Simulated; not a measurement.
CrTe:

```
Cr Te
1.0
     3.55919    0.00000    0.00000
     0.00000    3.55919    0.00000
     0.00000    0.00000    3.55919
Cr Te
1 1
Cartesian
  0.0000 0.0000 0.0000
  1.7796 1.7796 1.7796
```

The cell comes from a database or a generator and needn't be the stable form of this composition.

Base run:

```yaml
Program: an electronic-structure code
Functional: LDA
Potentials_or_basis: built-in PAW
Cutoff: "420 eV (not typed: the program's choice for these potentials)"
k_mesh: 6 × 6 × 6
Occupations: fermi-dirac, width 0.05 eV
Spin: collinear spin, ferromagnetic start
Starting_moments: "[3.0, 0.0] μB"
Hubbard_terms: Cr d U = 2 eV
```

Its results: band gap on the k mesh none (metal or under the smearing width); pressure -4.0 GPa; net moment 4.08 μB per cell; site moments Cr +4.07; Te -0.27 μB.

Problem. The run is repeated on the same cell with these changes: hubbard terms from Cr d U = 2 eV to none; hubbard projectors from ortho-atomic (the default) to none. What comes out?

Solution. Band gap on the k mesh none (metal or under the smearing width); pressure -7.8 GPa; net moment 3.85 μB per cell; site moments Cr +3.77; Te -0.19 μB.

Caveats: a cell with one magnetic atom can't hold antiferromagnetic order, which such compounds often take; the PAW data sets come from PBE, with cores solved anew for the run's functional, which leaves a small shift of forces and pressure; the density of states is complete only up to the lowest level of the last band computed; the magnetic or orbital state may not be the lowest (some runs); the U is typed as a test and isn't derived for this compound (some runs).

Timing: of two timed runs behind this (inputs of 2 atoms), the shorter needed 1.9 s of wall time and the longer 2.4 s, on 2 threads of Arm Neoverse V2. Launch command: `dft run input.yaml --threads 2 --pin off --max-ram 5632MiB --backend cpu --events-out ev --progress --plain --runs-dir out`. The hosts were shared with other jobs. The program was a development build.
